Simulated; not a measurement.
Level of theory: DFT PBE, scalar-relativistic, plane waves, PAW. The screen uses 420 eV, coarse Γ-centred meshes (up to 0.6 Å⁻¹ on the start cell), Gaussian smearing of 0.2 eV, tolerances of 0.08 eV/Å and 0.8 GPa and 16 steps at most, with the symmetry of each start kept. No spin polarisation. Energies are free energies per atom, good to about 0.1 eV/atom between metallic cells, end volumes are rough, and groups of ends are read at 0.1 Å.

Two trial cells of Sn3P2, not yet relaxed:

A.

```
CELL_PARAMETERS angstrom
4.42960 0.00000 0.00000
-2.21480 3.83615 0.00000
0.00000 0.00000 7.38227
ATOMIC_POSITIONS crystal
Sn 0.33333 0.66667 0.00000
Sn 0.66667 0.33333 0.00000
Sn 0.00000 0.00000 0.50000
P 0.33333 0.66667 0.50000
P 0.66667 0.33333 0.50000
```

B.

```
CELL_PARAMETERS angstrom
-4.11023 4.11023 4.11023
4.11023 -4.11023 4.11023
4.11023 4.11023 -4.11023
ATOMIC_POSITIONS crystal
Sn 0.50000 0.75000 0.25000
Sn 0.50000 0.25000 0.75000
Sn 0.25000 0.50000 0.75000
Sn 0.75000 0.50000 0.25000
Sn 0.75000 0.25000 0.50000
Sn 0.25000 0.75000 0.50000
P 0.50000 0.50000 0.50000
P 0.00000 0.00000 0.50000
P 0.00000 0.50000 0.00000
P 0.50000 0.00000 0.00000
```

Question: Compare their energies before and after the relaxation.

Answer: As given, B is lower by 0.25 eV/atom. Relaxed, A is lower by 0.18 eV/atom, so the order turns round. A goes from P6/mmm at 25.1 Å³/atom to P6/mmm at 24.7 Å³/atom and gains 0.47 eV/atom. B goes from Im-3m at 27.8 Å³/atom to Im-3m at 30.7 Å³/atom and gains 0.04 eV/atom. The closest pair in A goes from Sn–P, P–P and Sn–Sn at 2.56 Å to Sn–P, P–P and Sn–Sn at 2.79 Å. The closest pair in B goes from Sn–P and Sn–Sn at 2.91 Å to Sn–P and Sn–Sn at 3.01 Å. At the end: counting P atoms around Sn (those within 1.25 times the shortest such distance or 1.15 times the sum of covalent radii; the shortest distance is added where it is long for a bond; a slash parts the counts of unlike sites), A has Sn 2 from 3.1 Å/6 and B has Sn 4 from 3.0 Å. The lowest end among all the guesses of this search lies 0.46 eV/atom under the better of the two.

Run times: of two of the runs behind this (PBE cell relaxation; inputs of 5 to 10 atoms), the shorter took 26 s of wall time and the longer 36 s, on one thread of Intel Xeon at 2.7 GHz. Launch command: `dft run input.yaml --threads 1 --pin off --max-ram 2560MiB --backend cpu --events-out ev --progress --plain --runs-dir out`. The hosts were shared, and the program was a development build.
